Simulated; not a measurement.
## Is this AlGa₅P₆ stable against decomposition?

The calculation used DFT PBE, scalar-relativistic, plane waves, PAW. Settings: cutoff 420 eV, Γ-centred meshes spaced at most about 0.3 Å⁻¹ (2π included), Gaussian smearing. No spin polarisation.

The zero of energy is the elements' standard structures at the same level; no fitted shifts are applied. The references include black phosphorus.

These are static total energies at zero pressure. The reference form of P is held partly by dispersion forces, which this level lacks.

The competitors are the elements and 5 reference phases of this chemical system (from databases or known types: Al3Ga, AlGa3, AlGaP2, AlP, GaP), relaxed at the same level; other known phases may be missing.

The candidate was reached from: Al and Ga ordered on zinc blende sites.

```
Al Ga P
1.0
     3.89458    0.00000    0.00000
     0.00000    3.89458    0.00000
     0.00000    0.00000   16.51092
Al Ga P
1 5 6
Direct
  0.50000 0.50000 0.50000
  0.00000 0.00000 0.00000
  0.50000 0.50000 0.16666
  0.00000 0.00000 0.33331
  0.00000 0.00000 0.66669
  0.50000 0.50000 0.83334
  0.50000 0.00000 0.24996
  0.00000 0.50000 0.41703
  0.50000 0.00000 0.58296
  0.00000 0.50000 0.75004
  0.50000 0.00000 0.91667
  0.00000 0.50000 0.08333
```

Task: Is it stable, and against what?

Result: Too close to call. Its formation energy is -0.465 eV/atom. The lowest competing mixture at this composition is this:

| phase | space group | source | share of atoms | ΔE_f (eV/atom) |
| --- | --- | --- | --- | --- |
| AlP | F-43m (No. 216) | Materials Project | 0.1667 | -0.633 |
| GaP | F-43m (No. 216) | Materials Project | 0.8333 | -0.432 |

The mixture lies at -0.466 eV/atom, and the candidate lies level with it within the noise. The candidate matches no cell in the subsets of the Crystallography Open Database and the Materials Project at hand.
